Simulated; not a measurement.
# The perfect zigzag MoS2 nanoribbon (N = 3, bare edges)

Aim: is the zigzag MoS2 nanoribbon (N = 3, bare edges) a metal or a semiconductor?

Program: an electronic-structure code. Level of theory: DFT PBE, plane waves, PAW; relaxation of a wire's period, in the first sound run; inputs show where later runs differ. Results are calculated unless marked as measured.

### 1. Set-up

The cell holds 9 atoms: 3 Mo and 6 S. Its edges and angles: a = 13.426 Å, b = 10.120 Å, c = 3.180 Å, α = 90.0°, β = 90.0°, γ = 90.0°. Vacuum lies along a and b. The structure's axis is c.

### 2. The relaxed wire

Band widths follow the bond lengths, so the wire is relaxed first. The atoms and the third cell vector are free; the box across stays fixed as vacuum. Moments are seeded so that a magnetic state can form if it lies lower. A Fermi-Dirac smearing is set since the result may be a metal. The pressure printed is a third of the stress's trace over the whole box, vacuum included; only the stress along the axis is relaxed.

The input, input.yaml:

```yaml
crystal:
  lattice:
    - [13.426, 0.0, 0.0]
    - [0.0, 10.12, 0.0]
    - [0.0, 0.0, 3.18]
  atoms:
    - { symbol: Mo, position: [0.260688217, 0.5, 0.0], spin: 0.6 }
    - { symbol: S, position: [0.534183503, 0.654150198, 0.0] }
    - { symbol: S, position: [0.534183503, 0.345849802, 0.0] }
    - { symbol: Mo, position: [0.670931146, 0.5, 0.0], spin: 0.6 }
    - { symbol: S, position: [0.329062038, 0.654150198, 0.5] }
    - { symbol: S, position: [0.329062038, 0.345849802, 0.5] }
    - { symbol: Mo, position: [0.465809682, 0.5, 0.5] }
    - { symbol: S, position: [0.739304968, 0.654150198, 0.5] }
    - { symbol: S, position: [0.739304968, 0.345849802, 0.5] }
magnetization:
  spin_polarized: true
kpoints:
  mp_grid: { grid: [1, 1, 26] }
scf:
  occupations: { method: fermi_dirac, width: 0.05 }
hamiltonian:
  xc: pbe
relax:
  cell: { fix: [a, b, alpha, beta, gamma] }
  max_steps: 60
```

On the command line:

```console
$ dft run input.yaml --threads 4 --pin off --max-ram 16384MiB --backend cpu --events-out ev --progress --plain --runs-dir out
```

Numbers of over 12 decimals in the logs are rounded to 6 here.

Output:

```text
Engine: dft, x86_64-unknown-linux-gnu
Pseudopotentials: kind: paw
Pseudopotential: Mo, paw, valence charge 14, recommended cutoff 420 eV (normal), Mo.paw
Pseudopotential: S, paw, valence charge 6, recommended cutoff 420 eV (normal), S.paw
Functional definition: PBE
  parameter kappa = 0.804
  parameter beta = 0.066725
  exchange = pbe_x(kappa = kappa, mu = beta*pi^2/3)
  correlation = pbe_c(beta = beta)
Crystal: 9 atoms, lattice volume = 432.070 Å³
Basis set: ecut = 420 eV, 8467 PW (Γ), exchange–correlation on 180×144×48 points (8 copies of the dense FFT grid, shifted against one another)
Bands: 49, of which v1, the nominal top of the filled ones, is band 39 counted from 1 (38 counted from 0)
Symmetry: 4 space group operations
Space group: Pmm2 (ITA 25), of the structure as read, at distance tolerance 7.6e-5 Å
Magnetic group: BNS 25.57 (UNI 155), of the structure as read, at distance tolerance 7.6e-5 Å
k-points: 14 of 26
Non-local potential: Mo, projectors of the file, l = 0: 3, l = 1: 2, l = 2: 2, l = 3: 1
Non-local potential: S, projectors of the file, l = 0: 2, l = 1: 2, l = 2: 2
PAW form: soft (Blöchl's): semilocal exchange-correlation on the pseudo side does not see the compensation charge
PAW one-centre angular grid: Mo, 590 points (default); XC on 64 Gauss nodes
PAW one-centre angular grid: S, 110 points (default); XC on 64 Gauss nodes
Initial density: superposition of atomic densities (neutral atoms: chi_scale 0, normalization atom)
Starting moments: Σ|m| = 1.2 μB on 2 of 9 sites
Initial wavefunctions: pseudopotential atomic-orbital guess
Functional: x = pbe(κ = 0.804, μ = 0.219515), c = pbe(β = 0.066725)
SCF iter   1: F=—  HF=-20288.792640 eV  |F-HF|=—  |Δ(HF+E_count)|=         —  Δρ=2.81e-2 (↑2.81e-2 ↓2.61e-2)  dr2=2.61e1  dr2_m=3.55e-2  M=0.552 μB ∫|m|=0.969 μB  β_m=0.30  ethr=3.10e-3  ⟨swp⟩=9.6  Hψ=6575  notcnv=0
Mixer restart at iter 1: flushing history
preconditioner: auto → LDOS  [metal: Δε(μ)=0.035 eV  Ē_g=7.865 eV  σ=0.050 eV  W_gap=0.17  n_scr=52 (ndim 8)  ℏωp=13.1 eV  f_vac=0.520  D(μ)=2.09/eV (n_scr^D=8)]
spin=Collinear: LDOS preconditioning applied to the charge; magnetization (m = ρ↑ − ρ↓) channel mixes plain (no charge-response kernel on spin).
SCF iter   2: F=—  HF=-20284.612329 eV  |F-HF|=—  |Δ(HF+E_count)|=    4.18e0  Δρ=1.20e-2 (↑1.20e-2 ↓1.08e-2)  dr2=4.01e0  dr2_m=2.73e-2  M=0.328 μB ∫|m|=0.874 μB  β_m=0.34  ethr=3.10e-3  ⟨swp⟩=3.0  Hψ=3135  notcnv=0  defer=42
SCF iter   3: F=—  HF=-20284.062833 eV  |F-HF|=—  |Δ(HF+E_count)|=   5.49e-1  Δρ=7.23e-3 (↑7.23e-3 ↓6.58e-3)  dr2=1.01e0  dr2_m=1.57e-2  M=0.264 μB ∫|m|=0.824 μB  β_m=0.50  ethr=3.10e-3  ⟨swp⟩=2.5  Hψ=2179  notcnv=0  defer=46
SCF iter   4: F=—  HF=-20283.957188 eV  |F-HF|=—  |Δ(HF+E_count)|=   1.06e-1  Δρ=2.65e-3 (↑2.65e-3 ↓2.26e-3)  dr2=8.86e-2  dr2_m=5.26e-3  M=0.184 μB ∫|m|=0.733 μB  β_m=0.57  ethr=1.30e-3  ⟨swp⟩=2.8  Hψ=2036  notcnv=0  defer=40
SCF iter   5: F=—  HF=-20283.985252 eV  |F-HF|=—  |Δ(HF+E_count)|=         —  Δρ=1.59e-3 (↑1.26e-3 ↓1.59e-3)  dr2=1.63e-2  dr2_m=5.69e-3  M=0.070 μB ∫|m|=0.531 μB  β_m=0.57  ethr=1.14e-4  ⟨swp⟩=2.9  Hψ=2505  notcnv=0  defer=51
SCF iter   6: F=—  HF=-20283.988379 eV  |F-HF|=—  |Δ(HF+E_count)|=   3.13e-3  Δρ=9.29e-4 (↑9.29e-4 ↓7.82e-4)  dr2=6.42e-3  dr2_m=2.26e-3  M=0.024 μB ∫|m|=0.501 μB  β_m=0.64  ethr=2.09e-5  ⟨swp⟩=2.1  Hψ=2208  notcnv=0  defer=53
SCF iter   7: F=—  HF=-20283.990064 eV  |F-HF|=—  |Δ(HF+E_count)|=   1.69e-3  Δρ=7.29e-4 (↑5.52e-4 ↓7.29e-4)  dr2=5.45e-3  dr2_m=1.14e-3  M=-0.018 μB ∫|m|=0.486 μB  β_m=0.62  ethr=8.24e-6  ⟨swp⟩=2.0  Hψ=2329  notcnv=0  defer=56
SCF iter   8: F=—  HF=-20283.992439 eV  |F-HF|=—  |Δ(HF+E_count)|=         —  Δρ=5.32e-4 (↑5.32e-4 ↓5.16e-4)  dr2=2.50e-4  dr2_m=1.05e-3  M=-0.109 μB ∫|m|=0.510 μB  β_m=0.62  ethr=6.98e-6  ⟨swp⟩=2.0  Hψ=2022  notcnv=0  defer=55
SCF iter   9: F=—  HF=-20283.992849 eV  |F-HF|=—  |Δ(HF+E_count)|=   4.10e-4  Δρ=3.62e-4 (↑3.62e-4 ↓3.46e-4)  dr2=1.89e-4  dr2_m=4.78e-4  M=-0.142 μB ∫|m|=0.515 μB  β_m=0.58  ethr=3.20e-7  ⟨swp⟩=3.0  Hψ=2489  notcnv=0  defer=56
SCF iter  10: F=—  HF=-20283.993206 eV  |F-HF|=—  |Δ(HF+E_count)|=   3.57e-4  Δρ=1.45e-4 (↑1.45e-4 ↓1.37e-4)  dr2=8.79e-5  dr2_m=7.04e-5  M=-0.177 μB ∫|m|=0.517 μB  β_m=0.74  ethr=2.43e-7  ⟨swp⟩=3.1  Hψ=2761  notcnv=0  defer=58
SCF iter  11: F=—  HF=-20283.993327 eV  |F-HF|=—  |Δ(HF+E_count)|=   1.21e-4  Δρ=1.07e-4 (↑1.07e-4 ↓9.95e-5)  dr2=2.77e-5  dr2_m=3.93e-5  M=-0.198 μB ∫|m|=0.503 μB  β_m=0.87  ethr=1.13e-7  ⟨swp⟩=3.0  Hψ=2758  notcnv=0  defer=60
SCF iter  12: F=—  HF=-20283.993397 eV  |F-HF|=—  |Δ(HF+E_count)|=   7.09e-5  Δρ=9.12e-5 (↑9.12e-5 ↓7.88e-5)  dr2=6.66e-5  dr2_m=2.37e-5  M=-0.205 μB ∫|m|=0.485 μB  β_m=0.94  ethr=3.56e-8  ⟨swp⟩=2.6  Hψ=2556  notcnv=0  defer=59
SCF iter  13: F=—  HF=-20283.993471 eV  |F-HF|=—  |Δ(HF+E_count)|=   7.37e-5  Δρ=7.61e-5 (↑7.61e-5 ↓5.90e-5)  dr2=6.83e-5  dr2_m=1.52e-5  M=-0.219 μB ∫|m|=0.464 μB  β_m=0.97  ethr=3.56e-8  ⟨swp⟩=2.9  Hψ=2510  notcnv=0  defer=60
SCF iter  14: F=—  HF=-20283.993541 eV  |F-HF|=—  |Δ(HF+E_count)|=   6.97e-5  Δρ=5.71e-5 (↑5.71e-5 ↓5.00e-5)  dr2=3.00e-5  dr2_m=9.14e-6  M=-0.238 μB ∫|m|=0.442 μB  β_m=0.60  ethr=3.56e-8  ⟨swp⟩=3.0  Hψ=2570  notcnv=0  defer=60
SCF iter  15: F=—  HF=-20283.993589 eV  |F-HF|=—  |Δ(HF+E_count)|=   4.85e-5  Δρ=3.41e-5 (↑2.45e-5 ↓3.41e-5)  dr2=8.10e-6  dr2_m=2.50e-6  M=-0.256 μB ∫|m|=0.416 μB  β_m=0.85  ethr=3.56e-8  ⟨swp⟩=3.0  Hψ=2616  notcnv=0  defer=61
SCF iter  16: F=—  HF=-20283.993614 eV  |F-HF|=—  |Δ(HF+E_count)|=   2.42e-5  Δρ=2.65e-5 (↑2.65e-5 ↓2.50e-5)  dr2=1.39e-5  dr2_m=1.54e-6  M=-0.272 μB ∫|m|=0.394 μB  β_m=0.85  ethr=1.04e-8  ⟨swp⟩=3.0  Hψ=2892  notcnv=0  defer=61
SCF iter  17: F=—  HF=-20283.993614 eV  |F-HF|=—  |Δ(HF+E_count)|=   7.77e-7  Δρ=1.86e-5 (↑1.14e-5 ↓1.86e-5)  dr2=5.92e-6  dr2_m=3.72e-7  M=-0.273 μB ∫|m|=0.393 μB  β_m=0.93  ethr=1.04e-8  ⟨swp⟩=2.0  Hψ=2077  notcnv=0  defer=61
SCF iter  18: F=—  HF=-20283.993617 eV  |F-HF|=—  |Δ(HF+E_count)|=   3.10e-6  Δρ=9.22e-6 (↑9.22e-6 ↓7.42e-6)  dr2=1.17e-6  dr2_m=9.96e-8  M=-0.279 μB ∫|m|=0.387 μB  β_m=0.87  ethr=7.59e-9  ⟨swp⟩=2.7  Hψ=2508  notcnv=0  defer=61
SCF iter  19: F=—  HF=-20283.993618 eV  |F-HF|=—  |Δ(HF+E_count)|=   2.06e-7  Δρ=3.20e-6 (↑3.03e-6 ↓3.20e-6)  dr2=3.51e-7  dr2_m=1.48e-8  M=-0.281 μB ∫|m|=0.386 μB  β_m=0.79  ethr=1.50e-9  ⟨swp⟩=2.5  Hψ=2445  notcnv=0  defer=61
[...]
SCF 3 converged in 9 iterations: F = -20284.171350 eV  dr2 = 1.23e-7
relax step   3: F+E_penalty+E_count = -20284.17135010 eV  Δ(F+E_penalty+E_count) = -4.987e-2 eV  max|allowed force component| = 2.808e-1 eV/Å  Δτ_max = 0.0576 Å  P = +0.031 GPa  Ω = 423.856 Å³  energy of the carried Pulay correction = +3.257e-4 eV  fix = [a, b, alpha, beta, gamma]  reactions: a +0.160, b +0.096 GPa  (9 SCF iters, dr2 threshold 9.00e-7 eV, accepted)
[...]
relax step   4: F+E_penalty+E_count = -20284.17924332 eV  Δ(F+E_penalty+E_count) = -7.893e-3 eV  max|allowed force component| = 9.000e-2 eV/Å  Δτ_max = 0.0355 Å  P = -0.117 GPa  Ω = 423.020 Å³  energy of the carried Pulay correction = +3.592e-4 eV  fix = [a, b, alpha, beta, gamma]  reactions: a -0.054, b -0.110 GPa  (9 SCF iters, dr2 threshold 9.00e-7 eV, accepted)
[...]
relax step   5: F+E_penalty+E_count = -20284.17969503 eV  Δ(F+E_penalty+E_count) = -4.517e-4 eV  max|allowed force component| = 2.797e-1 eV/Å  Δτ_max = 0.0590 Å  P = -0.186 GPa  Ω = 421.644 Å³  energy of the carried Pulay correction = +4.145e-4 eV  fix = [a, b, alpha, beta, gamma]  reactions: a -0.274, b -0.188 GPa  (10 SCF iters, dr2 threshold 5.06e-7 eV, accepted)
[...]
relax step   6: F+E_penalty+E_count = -20284.18450377 eV  Δ(F+E_penalty+E_count) = -4.809e-3 eV  max|allowed force component| = 3.670e-2 eV/Å  Δτ_max = 0.0226 Å  P = -0.046 GPa  Ω = 421.882 Å³  energy of the carried Pulay correction = +4.049e-4 eV  fix = [a, b, alpha, beta, gamma]  reactions: a -0.126, b +0.001 GPa  (9 SCF iters, dr2 threshold 9.00e-7 eV, accepted)
[...]
relax step   7: F+E_penalty+E_count = -20284.18465703 eV  Δ(F+E_penalty+E_count) = -1.533e-4 eV  max|allowed force component| = 8.230e-3 eV/Å  Δτ_max = 0.0045 Å  P = -0.009 GPa  Ω = 421.995 Å³  energy of the carried Pulay correction = +4.004e-4 eV  fix = [a, b, alpha, beta, gamma]  reactions: a -0.068, b +0.044 GPa  (8 SCF iters, dr2 threshold 8.42e-8 eV, accepted)
Initial wavefunctions: pseudopotential atomic-orbital guess (no wavefunctions were taken with the density)
iter 1 solved again at ethr=8.74e-8 eV; its pass at ethr=3.10e-3 eV (dr2=6.82e-5 eV) is discarded
SCF iter   1: F=—  HF=-20284.184153 eV  |F-HF|=—  |Δ(HF+E_count)|=         —  Δρ=1.10e-5 (↑1.10e-5 ↓1.10e-5)  dr2=3.07e-7  dr2_m=1.30e-9  M=-1.062 μB ∫|m|=1.234 μB  β_m=0.65  ethr=8.74e-8  ⟨swp⟩=4.0  Hψ=11009  notcnv=0
preconditioner: auto → LDOS  [metal: Δε(μ)=0.031 eV  Ē_g=7.168 eV  σ=0.050 eV  W_gap=0.15  n_scr=30 (ndim 8)  ℏωp=13.3 eV  f_vac=0.537  D(μ)=4.21/eV (n_scr^D=20)]
spin=Collinear: LDOS preconditioning applied to the charge; magnetization (m = ρ↑ − ρ↓) channel mixes plain (no charge-response kernel on spin).
SCF iter   2: F=—  HF=-20284.184274 eV  |F-HF|=—  |Δ(HF+E_count)|=   1.21e-4  Δρ=3.69e-6 (↑3.64e-6 ↓3.69e-6)  dr2=3.53e-8  dr2_m=4.50e-10  M=-1.062 μB ∫|m|=1.234 μB  β_m=0.58  ethr=3.94e-10  ⟨swp⟩=2.0  Hψ=2446  notcnv=0
SCF iter   3: F=—  HF=-20284.184275 eV  |F-HF|=—  |Δ(HF+E_count)|=   3.44e-8  Δρ=9.20e-7 (↑8.89e-7 ↓9.20e-7)  dr2=3.64e-9  dr2_m=9.08e-11  M=-1.062 μB ∫|m|=1.234 μB  β_m=0.58  ethr=4.53e-11  ⟨swp⟩=2.8  Hψ=2789  notcnv=0
SCF iter   4: F=—  HF=-20284.184275 eV  |F-HF|=—  |Δ(HF+E_count)|=   3.13e-9  Δρ=2.70e-7 (↑2.36e-7 ↓2.70e-7)  dr2=3.69e-10  dr2_m=4.02e-11  M=-1.062 μB ∫|m|=1.234 μB  β_m=0.62  ethr=4.67e-12  ⟨swp⟩=2.1  Hψ=2452  notcnv=0
SCF iter   5: F=—  HF=-20284.184275 eV  |F-HF|=—  |Δ(HF+E_count)|=  3.42e-10  Δρ=1.13e-7 (↑8.55e-8 ↓1.13e-7)  dr2=8.17e-11  dr2_m=1.85e-11  M=-1.062 μB ∫|m|=1.234 μB  β_m=0.62  ethr=1.00e-12  ⟨swp⟩=2.0  Hψ=1965  notcnv=0
SCF iter   6: F=-20284.184275 eV  HF=-20284.184275 eV  |F-HF|=1.82e-11  |Δ(HF+E_count)|=  4.00e-11  Δρ=5.05e-8 (↑3.07e-8 ↓5.05e-8)  dr2=3.14e-11  dr2_m=4.42e-12  M=-1.062 μB ∫|m|=1.234 μB  ethr=1.00e-12  ⟨swp⟩=3.0  Hψ=4712  notcnv=0
SCF 8 converged in 6 iterations: F = -20284.184275 eV  dr2 = 3.14e-11
relax step   8: F+E_penalty+E_count = -20284.18427451 eV  Δ(F+E_penalty+E_count) = +3.825e-4 eV  max|allowed force component| = 8.300e-3 eV/Å  Δτ_max = 0.0000 Å  P = -0.009 GPa  Ω = 421.995 Å³  fix = [a, b, alpha, beta, gamma]  reactions: a -0.067, b +0.044 GPa  stress off target by 4.02e-3 GPa on what of the cell is left free  SCF on the basis re-selected at this cell (its energy is not comparable with the rows above)  (6 SCF iters)
basis re-selected at this cell: Δ(F+E_penalty+E_count) = +3.825e-4 eV, ΔP = +0.000 GPa vs the last step (what re-selecting the basis moved, of the pressure what is left beyond the Pulay correction that the steps carried, after the strain that the cell walked since its last selection, with what the two solves' SCF thresholds leave and, on support functions, any second-order correction that the steps lacked; it is no m [...]
SCF converged after 6 iterations
Magnetization: -1.0618 μB (38.4691 up, 39.5309 down)
Absolute magnetization: 1.2341 μB (∫|ρ↑−ρ↓|, with the PAW one-centre terms)
Spin contamination: 0.0201 ħ² per cell (⟨S²⟩ above its minimum at these occupations)
Per-site moments (μB) at R_I (Å): [(-0.354489, 0.973354), (-0.00597701, 0.989462), (-0.00597701, 0.989462), (0.028774, 0.981794), (-0.000346438, 0.973354), (-0.000346438, 0.973354), (-0.070342, 0.989462), (-0.097647, 0.981794), (-0.097647, 0.981794)]
Free energy (F): -20284.184275 eV
Harris-Foulkes:  -20284.184275 eV  (|F-HF|=1.82e-11)
Internal energy: -20284.146657 eV  (E = F + TS)
E sigma→0 (E₀):  -20284.165466 eV
Entropy (-TS):   -0.037617 eV (-4.180 meV/atom)
Fermi energy:    0.810853 eV
--- Per-component energies (eV) ---
  E_band       = -1222.197331
  E_kinetic    = 1961.412211
  E_local      = -20351.035368  (includes V_loc(G=0)·N_el)
  E_nonlocal   = 599.692437
  E_hartree    = 9117.945348
  E_xc         = -1130.131319
  E_vxc        = -1207.437634  (∫ρ·V_xc dr)
  E_paw        = -13205.070605  (= ΣΔE_a)
  E_vpaw       = -460.719844  (= ΣTr[D̂ρ^β])
  E_aug_tail   = 0.000122  (compensation charges beyond the density's cutoff)
  E_ewald      = 2723.040517
  E_smearing   = -0.037617  (= −TS)
  E_closure    = 0.000000  (closes the sum)
  Σ components = -20284.184275   (vs F -20284.184275, Δ=0.00e0)
--- Forces (eV/Å), atoms counted from 1 ---
  atom   1  Mo    -0.00428369     0.00000000    -0.00000000
  atom   2  S     -0.00006734    -0.00223511    -0.00000000
  atom   3  S     -0.00006734     0.00223511    -0.00000000
  atom   4  Mo     0.00079534    -0.00000000     0.00000000
  atom   5  S      0.00230977     0.00829983     0.00000000
  atom   6  S      0.00230977    -0.00829983     0.00000000
  atom   7  Mo     0.00022923    -0.00000000     0.00000000
  atom   8  S     -0.00061282    -0.00211526    -0.00000000
  atom   9  S     -0.00061282     0.00211526    -0.00000000
  max |Σ_I F_I| component: 1.04e-7 eV/Å
--- Stress (GPa, compression-positive) ---
       -0.067102       0.000000      -0.000000
        0.000000       0.044459       0.000000
       -0.000000       0.000000      -0.004023
  P = ⅓ Tr σ = -0.0089 GPa (-0.089 kbar)
--- Relaxed structure (7 steps of the walk, 7 accepted, 1 SCFs on fresh bases) ---
  F+E_penalty+E_count = -20284.18427451 eV   max|allowed force component| = 8.300e-3 eV/Å   (the final SCF, on the basis selected at the relaxed cell)
  cell:  # Å, volume = 421.9954 Å³
    - [13.426, 0, 0]
    - [0, 10.12, 0]
    - [0, 0, 3.105851]
  atoms:
    - { symbol: Mo, position: [0.264941, 0.5, -9.966930517708489e-19] }
    - { symbol: S, position: [0.533776, 0.654227, 0] }
    - { symbol: S, position: [0.533776, 0.345773, 0] }
    - { symbol: Mo, position: [0.672153, 0.5, -2.863979049317807e-19] }
    - { symbol: S, position: [0.323095, 0.657693, 0.500000] }
    - { symbol: S, position: [0.323095, 0.342307, 0.500000] }
    - { symbol: Mo, position: [0.462876, 0.5, 0.500000] }
    - { symbol: S, position: [0.744409, 0.650257, 0.500000] }
    - { symbol: S, position: [0.744409, 0.349743, 0.500000] }
```

Run time: 1.9 min. Hardware: 4 threads of Intel Xeon Platinum 8375C at 2.90GHz (Ice Lake), shared host; peak memory 1.2 GiB.

Step by step:

| step | energy less that of the first step (eV) | largest force component (eV/Å) | pressure (GPa) | volume (Å³) |
| --- | --- | --- | --- | --- |
| 1 | 0.0000 | 1.5257 | -1.09 | 432.07 |
| 2 | -0.1279 | 1.0529 | 0.49 | 419.35 |
| 3 | -0.1777 | 0.2808 | 0.03 | 423.86 |
| 4 | -0.1856 | 0.0900 | -0.12 | 423.02 |
| 5 | -0.1861 | 0.2797 | -0.19 | 421.64 |
| 6 | -0.1909 | 0.0367 | -0.05 | 421.88 |
| 7 | -0.1910 | 0.0082 | -0.01 | 422.00 |
| 8* | -0.1907 | 0.0083 | -0.01 | 422.00 |

Relaxation steps marked * repeat the geometry before them on a plane-wave basis chosen anew for their cell, so energy and pressure can jump there.

The run keeps the 4 symmetry operations that it works with, so distortions that break them were not tested.

| cell as run | before | after | change |
| --- | --- | --- | --- |
| c (Å) | 3.180 | 3.106 | -2.3 % |

The atoms that moved most (Å, along periodic axes as changes of fractional coordinates times the final cell, across vacuum about the mean position):

| atom | dx | dy | dz | length |
| --- | --- | --- | --- | --- |
| S5 | -0.080 | 0.036 | 0.000 | 0.088 |
| S6 | -0.080 | -0.036 | 0.000 | 0.088 |
| S9 | 0.069 | 0.039 | 0.000 | 0.079 |
| S8 | 0.069 | -0.039 | 0.000 | 0.079 |
| Mo1 | 0.057 | 0.000 | 0.000 | 0.057 |
| Mo7 | -0.039 | 0.000 | 0.000 | 0.039 |
| Mo4 | 0.016 | 0.000 | 0.000 | 0.016 |
| S2 | -0.005 | 0.001 | 0.000 | 0.006 |

Numbers from this step:

| Property | Result |
| --- | --- |
| energy at zero smearing | -20284.1655 eV |
| total moment | -1.062 μB |
| absolute moment | 1.234 μB |
| cell length along the wire | 3.106 Å |

Site moment by atom:

| atom | site moment (μB) |
| --- | --- |
| Mo1 | -0.354 |
| S2 | -0.006 |
| S3 | -0.006 |
| Mo4 | 0.029 |
| S5 | 0.000 |
| S6 | 0.000 |
| Mo7 | -0.070 |
| S8 | -0.098 |
| S9 | -0.098 |

The cell's length comes to 3.106 Å with an absolute moment of 1.23 μB a cell.

(Part 1 of 4 ends here.)

[Logs are printed without paths, hosts, clocks, repeated set-up lines and the standing remarks that a program may print on its own settings, such as how far it seeks lower states.]

[Hosts, paths, dates, database ids (printed as entryN), source tags and the programs' standing remarks are cut or masked in the printed files.]
